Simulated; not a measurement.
A N vacancy in zincblende BN, 63 atoms, charge +2

All numbers come from an electronic-structure code (PAW, plane waves, no spin–orbit coupling) at the single k point (¼, ¼, ¼) without its symmetry partners. The atoms were relaxed with PBEsol in a fixed cell; other functionals are single points on those atoms unless said otherwise. The valence top and gap of the host come from its small cell on a dense mesh, with the band extrema sought between the mesh points, lined up by the mean potential, PBEsol gap 4.30 eV, HSE06 gap 5.80 eV. The charge correction uses an assumed dielectric constant of 7.1.

Relaxed structure:

```
B N
1.0
     7.21159    0.00000    0.00000
     0.00000    7.21159    0.00000
     0.00000    0.00000    7.21159
B N
32 31
Cartesian
  7.2087 0.0019 7.2063
  0.0092 0.0140 3.5880
  0.0093 3.5949 0.0070
  0.0020 3.6127 3.6056
  3.5902 0.0141 0.0069
  3.6078 0.0068 3.6056
  3.6078 3.6125 7.2114
  3.4670 3.4716 3.4646
  1.7984 1.8030 7.2056
  1.7840 1.7886 3.5849
  1.7865 5.4241 0.0075
  1.7939 5.4041 3.6057
  5.4195 1.7914 0.0076
  5.3995 1.7985 3.6059
  5.4002 5.4051 0.0001
  5.5352 5.5397 3.4710
  1.7984 0.0008 1.7961
  1.7867 0.0146 5.4172
  1.7839 3.5917 1.7816
  1.7936 3.6128 5.3970
  5.4194 0.0145 1.7845
  5.4003 0.0071 5.3979
  5.3993 3.6129 1.7914
  5.5352 3.4779 5.5329
  7.2078 1.8031 1.7962
  0.0096 1.7915 5.4173
  0.0097 5.4241 1.7846
  0.0025 5.4048 5.3980
  3.5870 1.7886 1.7818
  3.6082 1.7983 5.3971
  3.6082 5.4042 1.7911
  3.4729 5.5401 5.5330
  0.9000 0.9049 0.8981
  0.9001 0.9051 4.5028
  0.9001 4.5095 0.8983
  0.8999 4.5107 4.5038
  4.5046 0.9051 0.8982
  4.5059 0.9046 4.5038
  4.5060 4.5107 0.8976
  2.7040 2.7089 0.8939
  2.7146 2.7194 4.5027
  2.7048 6.3116 0.9019
  2.7134 6.3027 4.5021
  6.3067 2.7099 0.9020
  6.2978 2.7183 4.5023
  6.3074 6.3123 0.8943
  6.2988 6.3036 4.5046
  2.7039 0.9008 2.7020
  2.7047 0.9088 6.3047
  2.7148 4.5094 2.7126
  2.7133 4.5089 6.2957
  6.3068 0.9089 2.7030
  6.3074 0.9011 6.3055
  6.2977 4.5091 2.7113
  6.2987 4.5115 6.2966
  0.8959 2.7088 2.7021
  0.9039 2.7098 6.3048
  0.9040 6.3116 2.7029
  0.8961 6.3123 6.3054
  4.5046 2.7195 2.7127
  4.5040 2.7179 6.2957
  4.5042 6.3026 2.7112
  4.5067 6.3035 6.2965
```

Chemical potentials μ are those of reference phases of the elements at zero temperature by the same functional (the usual solids, diamond for C, grey Sn, and the molecules H2, N2, O2, F2, Cl2, Br2 and S8).

```csv
functional,E(defect) − E(host) − Σ nμ + q·E_VBM (eV),monopole (eV),alignment (eV),formation energy at E_F = VBM (eV),moment (μB),"wall time, shared host"
PBEsol,3.79,1.60,-0.78,4.61,1.0,4.1 s on NVIDIA GB200 (relaxation)
HSE06,2.15,1.60,-0.75,3.00,1.0,9.3 s on NVIDIA GB200
```

(1) How does the monopole term follow by hand for this cubic cell?

HSE06 one-electron levels near the gap (the ten most localised at most), from the host's valence top, not corrected for the charge's images:

| level (eV) | spin | filling | atoms sharing it | element of the atom with most weight |
| --- | --- | --- | --- | --- |
| 1.03 | up | 1.00 | 12.2 | B |
| 2.81 | down | 0.00 | 10.9 | B |
| 5.49 | up | 0.00 | 6.0 | B |
| 5.86 | up | 0.00 | 6.1 | B |
| 5.86 | up | 0.00 | 6.1 | B |
| 6.04 | down | 0.00 | 7.2 | B |

All elements are taken at their own reference at once; growth conditions shift these energies, within the limits that competing phases set.

One k point and a cell of this size can leave errors of several tenths of an eV in such numbers.

Results:

(1) q²·α·e²/(4πε₀)/(2εL) with the Madelung constant α = 2.837 and e²/4πε₀ = 14.40 eV·Å: 4 × 2.837 × 14.40 / (2 × 7.1 × 7.212) = 1.60 eV.
